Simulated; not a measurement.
## Li₂PdO₂, a known structure type with other elements, at an estimated volume

```xyz
5
Lattice="0.0000 2.9125 0.0000 3.7212 0.0000 0.0000 1.8606 1.4562 -4.7743" Properties=species:S:1:pos:R:3 pbc="T T T"
Li    3.7212    1.4562   -2.0348
Li    1.8606    2.9125   -2.7395
Pd    1.8606    0.0000    0.0000
O     1.8606    1.4562   -1.3588
O     3.7212    2.9125   -3.4156
```

The numbers come from plane-wave PAW DFT: r2SCAN, no spin polarisation, 500 eV, 8×8×8 Γ-centred k points, fermi-dirac occupations (width 0.1 eV). Nothing was relaxed.

Electronic structure: The gap is 1.76 eV, indirect (the least direct gap found is 2.36 eV).
Charges: Bader charges in e: Li +0.89, Pd +0.78, O -1.28. In the mean Li gives up most and O takes most.
Stress: The pressure is 4.8 GPa (compression positive), so with the atoms held at these fractions the cell would first expand; the forces are large, so a full relaxation may end otherwise. The principal stresses -1.9, 4.3, 12.0 GPa differ, so its shape would change too.
Forces: The largest is on O4 (and as large on other atoms): 1.52 eV/Å, components (0.00, 0.00, -1.52). It makes 70° with the line to a nearest neighbour, Li1 at 1.98 Å.
Formation energy: -1.46 eV an atom against the elements' usual phases (free molecules for gases, crystals otherwise, with no correction for O₂ or N₂), so it is bound against them; other compounds may still compete. Relaxing would lower it.

Origin: a known structure type with other elements, at an estimated volume, so it need not be a known compound. Caveats: atoms or cell far from equilibrium.

Timing: the run behind this (5 atoms in its input) took 50 s (wall time) on one thread (processor not recorded). The program was a development build.
